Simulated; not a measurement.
**CdSb₂O₂: competing structures**

The calculation used an electronic-structure code, DFT PBE, scalar-relativistic, plane waves, PAW. Settings: cutoff 420 eV, Γ-centred meshes spaced at most about 0.3 Å⁻¹, and about 0.25 Å⁻¹ or finer for metals (2π included), Gaussian smearing. No spin polarisation.

Energies over the elements count from the elements' standard structures at the same level (O₂ as a molecule), with no fitted energy shifts.

All energies are static (0 K, no zero-point motion). Only the structures computed here compete, so a lower one can exist. For metals, differences of a few meV/atom aren't resolved. No dispersion correction is applied, so the spacing and binding between layers, chains or molecules are poorly described (R-3m), and this can change margins and order among such cells. These runs have no spin–orbit coupling, which can matter for Sb.

Invented guesses were relaxed alike, and ends that match in structure were merged. ΔE counts from the first row. Coordination counts O atoms around Cd and Sb (those within 1.25 times the shortest such distance or 1.15 times the sum of covalent radii, 1.27 where that leaves under three; a plus sign parts nearer from farther groups; the shortest distance is added where it exceeds 1.18 times the sum of covalent radii). The ends were matched against large subsets of the Crystallography Open Database and the Materials Project, so a missing match doesn't prove that a structure is unreported.

```tsv
#	reached from	type and space group	atoms	Å³/atom	coordination	ΔE (meV/atom)	gap on mesh (eV)	in databases
1	Gd2InGe2 type (P4/mbm)	P4/mbm (No. 127)	10	22.9	Cd 8 from 3.6 Å, Sb 2	0	0.00	no match
2	CeGe2Pd2 type (I4/mmm)	I4/mmm (No. 139)	5	18.8	Cd 8 from 3.9 Å, Sb 4	6	0.00	no match
3	EuMg2Bi2 type (P-3m1)	P-3m1 (No. 164)	5	20.3	Cd 6 from 3.9 Å, Sb 1+3	70	0.00	no match
4	random cell	P6/mmm (No. 191)	5	22.1	Cd 12 from 3.8 Å, Sb 2	159	0.00	no match
5	random cell	R-3m (No. 166)	5	46.7	Cd 6 from 3.9 Å, Sb 1	429	0.00	no match
```

The lowest: Space group P4/mbm (No. 127), tetragonal, a = 8.481 Å, c = 3.190 Å. Cd is surrounded by 4 Sb at 3.00 Å, 2 Cd at 3.19 Å and 8 O at 3.64 Å; Sb has 2 O at 2.04 Å and 2 Cd at 3.00 Å; O has 2 Sb at 2.04 Å, 3 O at 3.19–3.36 Å and 4 Cd at 3.64 Å. Its energy over the elements is −0.49 eV/atom. Whether it is stable depends on the other phases of the system, which aren't compared here. An observed structure of this formula, if there is one, may be missing.

Space group P4/mbm (No. 127). a = 8.481 Å, b = 8.481 Å, c = 3.190 Å, α = 90.00°, β = 90.00°, γ = 90.00°
```tsv
atom	site	symmetry	x	y	z
Cd	2a	4/m..	0.0000	0.0000	0.0000
Sb	4g	m.2m	0.2465	0.7465	0.0000
O	4h	m.2m	0.1401	0.6401	0.5000
```

The second: Space group I4/mmm (No. 139), tetragonal, a = 3.689 Å, c = 13.780 Å. Cd has 8 Sb at 3.36 Å and 4 Cd at 3.69 Å; around Sb lie 4 O at 2.27 Å and 4 Cd at 3.36 Å; O has 4 Sb at 2.27 Å and 4 O at 2.61 Å. The shortest distance is 2.04 Å (Sb–O) in the first and 2.27 Å (Sb–O) in the second. Cells relaxed within their symmetry can be saddle points.

```cif
data_structure
_symmetry_space_group_name_H-M 'I4/mmm'
_symmetry_Int_Tables_number 139
_cell_length_a 3.6890
_cell_length_b 3.6890
_cell_length_c 13.7796
_cell_angle_alpha 90.000
_cell_angle_beta 90.000
_cell_angle_gamma 90.000
_cell_volume 187.52
loop_
_atom_site_label
_atom_site_type_symbol
_atom_site_symmetry_multiplicity
_atom_site_Wyckoff_symbol
_atom_site_fract_x
_atom_site_fract_y
_atom_site_fract_z
_atom_site_occupancy
Cd1 Cd 2 a 0.00000 0.00000 0.00000 1
Sb1 Sb 4 e 0.50000 0.50000 0.15379 1
O1 O 4 d 0.50000 0.00000 0.25000 1
```

Some candidate types were left out of the draw beforehand, so a known form may be missing.
